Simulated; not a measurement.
Level of theory: DFT PBE, scalar-relativistic, plane waves, PAW. All cells share a 420 eV cutoff and Γ-centred k meshes spaced about 0.3 Å⁻¹ or finer (0.25 for metals, 2π included). No spin polarisation.

Temperature and zero-point effects are left out.

Compare these two cells of B4PdRu2, each relaxed at this level.

1.

Space group Imm2 (No. 44). a = 3.090 Å, b = 3.326 Å, c = 12.886 Å, α = 90.00°, β = 90.00°, γ = 90.00°
| atom | site | symmetry | x | y | z |
| --- | --- | --- | --- | --- | --- |
| B | 2b | mm2 | 0.5000 | 0.0000 | 0.4344 |
| B | 2b | mm2 | 0.0000 | 0.5000 | 0.0698 |
| B | 2a | mm2 | 0.5000 | 0.5000 | 0.1412 |
| B | 2a | mm2 | 0.0000 | 0.0000 | 0.3576 |
| Ru | 2a | mm2 | 0.0000 | 0.0000 | 0.1810 |
| Ru | 2b | mm2 | 0.5000 | 0.0000 | 0.0032 |
| Pd | 2a | mm2 | 0.5000 | 0.5000 | 0.3128 |

2.

Space group P3m1 (No. 156). a = 2.894 Å, b = 2.894 Å, c = 9.610 Å, α = 90.00°, β = 90.00°, γ = 120.00°
```
atom  site  symmetry       x       y       z
   B    1b       3m. 0.3333  0.6667  0.5423
   B    1c       3m. 0.6667  0.3333  0.6106
   B    1c       3m. 0.6667  0.3333  0.1532
   B    1b       3m. 0.3333  0.6667  0.2331
  Ru    1c       3m. 0.6667  0.3333  0.3833
  Ru    1b       3m. 0.3333  0.6667  0.0151
  Pd    1a       3m. 0.0000  0.0000  0.7653
```

**Question.** Which is lower in energy, and by how much?

**Answer.** Cell 2 is lower, by 83 meV/atom. Cell 1 has space group Imm2 (No. 44), 9.5 Å³/atom and no gap on its mesh; cell 2 has space group P3m1 (No. 156), 10.0 Å³/atom and no gap. Counting B atoms around Pd and Ru (those within 1.25 times the shortest such distance or 1.15 times the sum of covalent radii; a plus sign parts nearer from farther groups; a slash parts the counts of unlike sites), cell 1 has Ru 7/12, Pd 7 and cell 2 has Ru 4/8, Pd 3+3. Cell 1 holds B–B chains (shortest 1.74 Å); cell 2 holds B–B nets (shortest 1.80 Å). The lower one is the more open, so pressure narrows the difference. In cell 1, around B on its first site lie 3 B at 1.74–1.83 Å, 2 Pd at 2.29 Å and 4 Ru at 2.44 Å; around Ru on its first site lie 7 B at 2.20–2.33 Å, 2 Ru at 2.76 Å and 4 Pd at 2.83 Å; Pd is surrounded by 7 B at 2.21–2.34 Å and 6 Ru at 2.83–2.90 Å; 4 more sites not described. In cell 2, around B on its first site lie 3 B at 1.80 Å, 3 Ru at 2.26 Å and 3 Pd at 2.72 Å; Ru on its first site is surrounded by 8 B at 2.18–2.26 Å; Pd is surrounded by 3 B at 2.24 Å, 3 B at 2.72 Å, 6 Pd at 2.89 Å and 3 Ru at 2.92 Å; 4 more sites not described. Both come from trial cells of a structure search.

Trial moments fell under 0.15 μB along the way in Imm2 and P3m1; another start might hold them. With atoms moved at random, cell 2 came back. Cell 1 had no clear such test and can be a saddle point.

Wall-clock times, where recorded: PBE single point (2 runs, 7 atoms), 19 to 89 s each on one thread; PBE cell relaxation (2 runs, 7 atoms), 2.1 to 8.2 min each on one thread; PBE phonon run, 16 min on 3 threads. They ran on Intel Xeon Platinum 8375C (Ice Lake). Launch command of the longest: `dft run input.yaml --threads 3 --pin off --max-ram 7680MiB --backend cpu --events-out ev --progress --plain --runs-dir out`. This isn't a like-for-like benchmark. The hosts were shared with other jobs. The program was a development build.
